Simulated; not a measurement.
**Structure optimisation: magnesium, fcc**

All numbers below come from DFT, PBEsol, plane waves (420 eV) with PAW, scalar-relativistic. The PAW files were generated under PBE, with cores re-solved for the functional.

k-point mesh 12×12×12, Fermi-Dirac smearing 0.1 eV, no spin polarisation. Cell and atoms relax.

Starting structure:

```yaml
crystal:
  lattice:
    - [0.0, 2.2649029606, 2.2649029606]
    - [2.2649029606, 0.0, 2.2649029606]
    - [2.2649029606, 2.2649029606, 0.0]
  atoms:
    - { symbol: Mg, position: [0.0, 0.0, 0.0] }
hamiltonian:
  xc: pbesol
  pseudopotentials:
    kind: paw
    paw:
      Mg: "pseudopotentials/Mg.paw"
basis:
  ecutwfc: 420
  fft_grid_basis: typed
kpoints:
  mp_grid: { grid: [12, 12, 12], shift: [0, 0, 0] }
magnetization:
  spin_polarized: false
scf:
  occupations: { method: fermi_dirac, width: 0.1 }
relax:
  max_steps: 60
  f_tol: 0.01
  cell: {}
```

**Question.** What cell does the relaxation end in?

**Answer.** Fm-3m with a = 4.493 Å; 22.67 Å³ per atom against 23.24 at the start (-2.4 %).

**Question.** How much energy does the relaxation gain?

**Answer.** 1.5 meV per atom.

Cost: the PBEsol relaxation behind this took 1.9 s of wall time on 2 threads of Arm Neoverse V2. Launch command: `dft run input.yaml --threads 2 --pin off --max-ram 5120MiB --backend cpu --events-out ev --progress --plain --runs-dir out`. The host was shared, and the program was a development build.
